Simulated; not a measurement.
**CsAg3S2: relaxation**

Run with:

```bash
dft run input.yaml --threads 2 --pin off --max-ram 3584MiB --backend cpu --events-out ev --progress --plain --runs-dir out
```

Input:

```yaml
crystal:
  lattice:
    - [0.0, 4.301294, 0.0]
    - [8.107664, -2.150647, 0.0]
    - [3.387378, 0.0, -8.13365]
  atoms:
    - { symbol: Cs, position: [0.1369, 0.2738, 0.9542] }
    - { symbol: Cs, position: [0.8631, 0.7262, 0.0458] }
    - { symbol: Ag, position: [0.5903, 0.1806, 0.3615] }
    - { symbol: Ag, position: [0.4097, 0.8194, 0.6385] }
    - { symbol: S, position: [0.522, 0.044, 0.7704] }
    - { symbol: S, position: [0.478, 0.956, 0.2296] }
    - { symbol: Ag, position: [0.0566, 0.1132, 0.6005] }
    - { symbol: Ag, position: [0.9434, 0.8868, 0.3995] }
    - { symbol: S, position: [0.1945, 0.389, 0.3152] }
    - { symbol: S, position: [0.8055, 0.611, 0.6848] }
    - { symbol: Ag, position: [0.6891, 0.3782, 0.5585] }
    - { symbol: Ag, position: [0.3109, 0.6218, 0.4415] }
  symmetry: { tolerance: 0.0003 }
kpoints:
  mp_grid: { grid: [4, 4, 3], shift: [0, 0, 0] }
magnetization:
  spin_polarized: false
scf:
  occupations: { method: fermi_dirac }
  lower_state_search: "off"
hamiltonian:
  pseudopotentials: { kind: paw }
  xc: pbe
basis:
  ecutwfc: 420
  fft_grid_basis: typed
relax:
  max_steps: 40
  cell: { p_target: 0.0 }
  f_tol: 0.03
output:
  forces: true
  stress: true
  eigenvalues: true
  populations: true
  elf: true
  write_potential: true
  volumetric_format: npy
  dos:
    e_range: [-12, 8]
    de: 0.05
    projected: { site_lists: { Ag: [Ag], Cs: [Cs], S: [S] } }
  write_density: true
  bader: false
checkpoint:
  read: saved_state
```

Origin of the cell: a known structure type with other elements, at an estimated volume, so it need not be a known compound.

The smearing width isn't typed, so it takes its default of 0.1 eV.

The saved state is a converged single point of the same cell.

Output (shortened):

```
SCF iter   1: F=—  HF=-60497.631934 eV  Δρ=9.21e-4  dr2=8.21e-3
SCF iter   2: F=—  HF=-60497.631085 eV  Δρ=4.38e-4  dr2=1.66e-3
SCF iter   3: F=—  HF=-60497.631005 eV  Δρ=1.73e-4  dr2=2.60e-4
SCF iter   4: F=—  HF=-60497.630991 eV  Δρ=7.59e-5  dr2=3.57e-5
SCF iter   5: F=—  HF=-60497.631039 eV  Δρ=2.70e-5  dr2=2.54e-6
SCF iter   6: F=—  HF=-60497.631040 eV  Δρ=1.11e-5  dr2=4.50e-7
SCF iter   7: F=-60497.631040 eV  HF=-60497.631040 eV  Δρ=4.77e-6  dr2=7.46e-8
relax step   1: F+E_penalty+E_count = -60497.631040 eV  Δ(F+E_penalty+E_count) = +0.000e0 eV  max|allowed force component| = 3.625e-1 eV/Å  Δτ_max = 0.0000 Å  P = +2.571 GPa  Ω = 283.648 Å³ […]
relax step   2: F+E_penalty+E_count = -60497.789209 eV  Δ(F+E_penalty+E_count) = -1.582e-1 eV  max|allowed force component| = 2.120e-1 eV/Å  Δτ_max = 0.0884 Å  P = -0.550 GPa  Ω = 299.973 Å³ […]
relax step   3: F+E_penalty+E_count = -60497.821945 eV  Δ(F+E_penalty+E_count) = -3.274e-2 eV  max|allowed force component| = 1.557e-1 eV/Å  Δτ_max = 0.0437 Å  P = -0.342 GPa  Ω = 301.305 Å³ […]
relax step   4: F+E_penalty+E_count = -60497.849690 eV  Δ(F+E_penalty+E_count) = -2.774e-2 eV  max|allowed force component| = 1.093e-1 eV/Å  Δτ_max = 0.0650 Å  P = -0.017 GPa  Ω = 301.791 Å³ […]
relax step   5: F+E_penalty+E_count = -60497.863858 eV  Δ(F+E_penalty+E_count) = -1.417e-2 eV  max|allowed force component| = 8.311e-2 eV/Å  Δτ_max = 0.0668 Å  P = -0.020 GPa  Ω = 301.826 Å³ […]
relax step   6: F+E_penalty+E_count = -60497.870563 eV  Δ(F+E_penalty+E_count) = -6.706e-3 eV  max|allowed force component| = 4.006e-2 eV/Å  Δτ_max = 0.0628 Å  P = +0.120 GPa  Ω = 301.829 Å³ […]
relax step   7: F+E_penalty+E_count = -60497.872025 eV  Δ(F+E_penalty+E_count) = -1.461e-3 eV  max|allowed force component| = 8.670e-3 eV/Å  Δτ_max = 0.0175 Å  P = -0.022 GPa  Ω = 302.202 Å³ […]
relax step   8: F+E_penalty+E_count = -60497.872140 eV  Δ(F+E_penalty+E_count) = -1.149e-4 eV  max|allowed force component| = 3.590e-3 eV/Å  Δτ_max = 0.0054 Å  P = +0.005 GPa  Ω = 302.091 Å³ […]
relax step   9: F+E_penalty+E_count = -60497.874785 eV  Δ(F+E_penalty+E_count) = -2.646e-3 eV  max|allowed force component| = 3.531e-3 eV/Å  Δτ_max = 0.0000 Å  P = -0.002 GPa  Ω = 302.091 Å³  stress off target by 9.14e-3 GPa […]
SCF 9 converged in 6 iterations: F = -60497.874785 eV  dr2 = 5.90e-11
basis re-selected at this cell: Δ(F+E_penalty+E_count) = -2.646e-3 eV, ΔP = -0.008 GPa vs the last step (what re-selecting the basis moved, of the pressure what is left beyond the Pulay corre […]
SCF converged after 6 iterations
Free energy (F): -60497.874785 eV
Harris-Foulkes:  -60497.874785 eV  (|F-HF|=2.91e-11)
Internal energy: -60497.865957 eV  (E = F + TS)
E sigma→0 (E₀):  -60497.870371 eV
Entropy (-TS):   -0.008828 eV (-0.736 meV/atom)
Fermi energy:    9.163955 eV
--- Per-component energies (eV) ---
  E_band       = -2250.416087
  E_kinetic    = 3874.430300
  E_local      = -28333.985981  (includes V_loc(G=0)·N_el)
  E_nonlocal   = 661.402262
  E_hartree    = 13046.913736
  E_xc         = -1842.577602
  E_vxc        = -2006.977442  (∫ρ·V_xc dr)
  E_paw        = -35952.662370  (= ΣΔE_a)
  E_vpaw       = -2539.114864  (= ΣTr[D̂ρ^β])
  E_aug_tail   = 0.001875  (compensation charges beyond the density's cutoff)
  E_ewald      = -11951.388178
  E_smearing   = -0.008828  (= −TS)
  Σ components = -60497.874785   (vs F -60497.874785, Δ=0.00e0)
--- Forces (eV/Å), atoms counted from 1 ---
  atom   1  Cs     0.002295    -0.000000     0.000836
  atom   2  Cs    -0.002295     0.000000    -0.000836
  atom   3  Ag     0.001355     0.000000     0.000758
  atom   4  Ag    -0.001355    -0.000000    -0.000758
  atom   5  S     -0.000987    -0.000000    -0.003531
  atom   6  S      0.000987     0.000000     0.003531
  atom   7  Ag     0.000443     0.000000     0.002369
  atom   8  Ag    -0.000443    -0.000000    -0.002369
  atom   9  S     -0.001326    -0.000000    -0.000127
  atom  10  S      0.001326     0.000000     0.000127
  atom  11  Ag     0.003402    -0.000000     0.001165
  atom  12  Ag    -0.003402     0.000000    -0.001165
  max |Σ_I F_I| component: 4.34e-19 eV/Å
--- Stress (GPa, compression-positive) ---
        0.006158       0.000000       0.006497
        0.000000      -0.007404      -0.000000
        0.006497      -0.000000      -0.005024
  P = ⅓ Tr σ = -0.0021 GPa (-0.021 kbar)
--- Relaxed structure (8 steps of the walk, 8 accepted, 1 SCFs on fresh bases) ---
  F+E_penalty+E_count = -60497.874785 eV   max|allowed force component| = 3.531e-3 eV/Å   (the final SCF, on the basis selected at the relaxed cell)
  cell:  # Å, volume = 302.0911 Å³
    - [0.0, 4.379981, 0.0]
    - [8.122104, -2.189990, -0.151753]
    - [3.545650, 0.0, -8.557998]
  atoms:
    - { symbol: Cs, position: [0.133710, 0.267419, 0.961375] }
    - { symbol: Cs, position: [0.866290, 0.732581, 0.038625] }
    - { symbol: Ag, position: [0.595759, 0.191517, 0.356917] }
    - { symbol: Ag, position: [0.404241, 0.808483, 0.643083] }
    - { symbol: S, position: [0.522441, 0.044882, 0.759761] }
    - { symbol: S, position: [0.477559, 0.955118, 0.240239] }
    - { symbol: Ag, position: [0.062558, 0.125115, 0.593289] }
    - { symbol: Ag, position: [0.937442, 0.874885, 0.406711] }
    - { symbol: S, position: [0.191173, 0.382345, 0.308199] }
    - { symbol: S, position: [0.808827, 0.617655, 0.691801] }
    - { symbol: Ag, position: [0.689734, 0.379468, 0.592211] }
    - { symbol: Ag, position: [0.310266, 0.620532, 0.407789] }
--- Löwdin populations: 12 sites ---
  site symbol       q [e]
     0     Cs      8.2506
     1     Cs      8.2506
     2     Ag     18.5217
     3     Ag     18.5217
     4      S      6.8440
     5      S      6.8440
     6     Ag     18.5350
     7     Ag     18.5350
     8      S      6.8167
     9      S      6.8167
    10     Ag     18.5625
    11     Ag     18.5625
  spilling = 0.006020 (of n_electrons = 156.000000)
```

The starting structure.

Space group C2/m (No. 12); the run's cell has a = 4.301 Å, b = 8.388 Å, c = 8.811 Å, α = 68.19°, β = 90.00°, γ = 104.86°. Shortest distances: Ag–S 2.51 Å, Ag–Ag 2.78 Å, Cs–S 3.51 Å.

The relaxed structure.

Space group C2/m (No. 12); the run's cell has a = 4.380 Å, b = 8.414 Å, c = 9.263 Å, α = 67.28°, β = 90.00°, γ = 105.09°. Shortest distances: Ag–S 2.45 Å, Ag–Ag 2.98 Å, Cs–S 3.56 Å.

```
Free energy lowered by  : 20.3 meV/atom
Volume change           : 6.50 %
Final pressure          : 0.00 GPa
Relaxation steps listed : 9
Gap on the mesh         : 0.46 eV
```

Caveats: the relaxation held the start's symmetry, so the end may be a saddle point.

Time: 2.4 min on 2 threads of Arm Neoverse V2 (shared host), peak memory 0.85 GiB, from a saved density.
